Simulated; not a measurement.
**Two states of NiF2**

```yaml
crystal:
  lattice:
    - [4.76865, 0.00000, 0.00000]
    - [0.00000, 4.76865, 0.00000]
    - [0.00000, 0.00000, 3.13468]
  atoms:
    - { symbol: Ni, position: [0.00000, 0.00000, 0.00000] }
    - { symbol: Ni, position: [0.50000, 0.50000, 0.50000] }
    - { symbol: F, position: [0.30400, 0.30400, 0.00000] }
    - { symbol: F, position: [0.69600, 0.69600, 0.00000] }
    - { symbol: F, position: [0.80400, 0.19600, 0.50000] }
    - { symbol: F, position: [0.19600, 0.80400, 0.50000] }
```

Single point with PBE. Cutoff 420 eV, PAW datasets, 4×4×6 (shifted by 0.5, 0.5, 0 steps) k mesh, fermi-dirac filling (width 0.1 eV).

State A: Ni1 up, Ni2 up (collinear spin). State B: Ni1 up, Ni2 down (collinear spin).

Q: Compare the two self-consistent states.

A: State B is lower by 18.5 meV an atom at zero smearing.

| state | free energy (meV/atom) | largest moment in a small sphere (μB) | net moment (μB/cell) | gap on mesh (eV) | pressure (GPa) | largest force (eV/Å) |
| --- | --- | --- | --- | --- | --- | --- |
| A | 18.3 | 1.68 | 4.00 | 0.92 | -2.8 | 0.06 |
| B | 0.0 | 1.62 | 0.00 | 1.40 | -3.4 | 0.02 |

Origin: a known structure type with other elements, at an estimated volume, so it need not be a known compound. Caveats: gaps of Fe, Co and Ni magnets come out low on these datasets; an odd or shifted mesh can miss the band edges, so this level's true gap may be smaller.

Cost: of two timed runs behind this (inputs of 6 atoms), the shorter needed 68 s of wall time and the longer 78 s, on one thread (processor not recorded). The program was a development build.
